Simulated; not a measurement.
**How far is PAW off for TiAs?**

```yaml
crystal:
  lattice:
    - [4.40131, 0.00000, 0.00000]
    - [-2.20065, 3.81164, 0.00000]
    - [0.00000, 0.00000, 5.08227]
  atoms:
    - { symbol: Ti, position: [0.33333, 0.66667, 0.93800] }
    - { symbol: Ti, position: [0.66667, 0.33333, 0.43800] }
    - { symbol: As, position: [0.33333, 0.66667, 0.43800] }
    - { symbol: As, position: [0.66667, 0.33333, 0.93800] }
```

Atom numbers follow the list: Ti1, Ti2, As3, As4.

The cell was built from the wurtzite type and relaxed in the same program, and has space group P6_3/mmc; it needn't be a known or the stable phase. The relaxation left the symmetry of that type.

Levels of theory: DFT, PBE, PAW with the program's default frozen-core files, scalar-relativistic; DFT, PBE, all-electron PAW with datasets made for the crystal, scalar-relativistic; DFT, PBE, all-electron LAPW, scalar-relativistic.

For PAW: a Γ-centred 9×9×5 k mesh, Fermi–Dirac smearing of 0.05 eV, cutoff 420 eV, no spin polarisation. The crystal-made all-electron datasets (AE datasets) take a cutoff of 320 eV at this cell. LAPW targets a basis error of 0.5 meV/atom. The runs share mesh, smearing and spin set-up. Plane-wave (PAW) pressures include the program's estimate of the Pulay term.

Stress and pressure are positive in compression.

In a metal, gradients converge slowly with the k mesh: the values move by tens of per cent from one mesh to another, at times in sign, so only the comparison on one mesh counts.

Levels count from the Fermi level.

```
                             quantity     PAW  AE datasets    LAPW
                       pressure (GPa)    0.01         0.01    0.01
       highest filled level at A (eV)  -3.217       -3.217  -3.217
         lowest empty level at A (eV)   0.863        0.863   0.863
       highest filled level at H (eV)  -0.170       -0.170  -0.170
         lowest empty level at H (eV)   1.070        1.071   1.071
       highest filled level at M (eV)  -0.127       -0.127  -0.127
         lowest empty level at M (eV)   0.636        0.636   0.636
field gradient Vzz at Ti1 (10²¹ V/m²)       ?            ?       –
field gradient Vzz at As3 (10²¹ V/m²)    1.39         1.38       –
```

Task: Give the missing entry: row "field gradient Vzz at Ti1 (10²¹ V/m²)", column "AE datasets".

Result: -2.71.

Task: What belongs in the row "field gradient Vzz at Ti1 (10²¹ V/m²)", column "PAW"?

Result: -2.78.

Cost: 3 timed runs behind this (inputs of 4 atoms) needed 38 to 61 s of wall time each, on one thread (processor not recorded). The program was a development build.
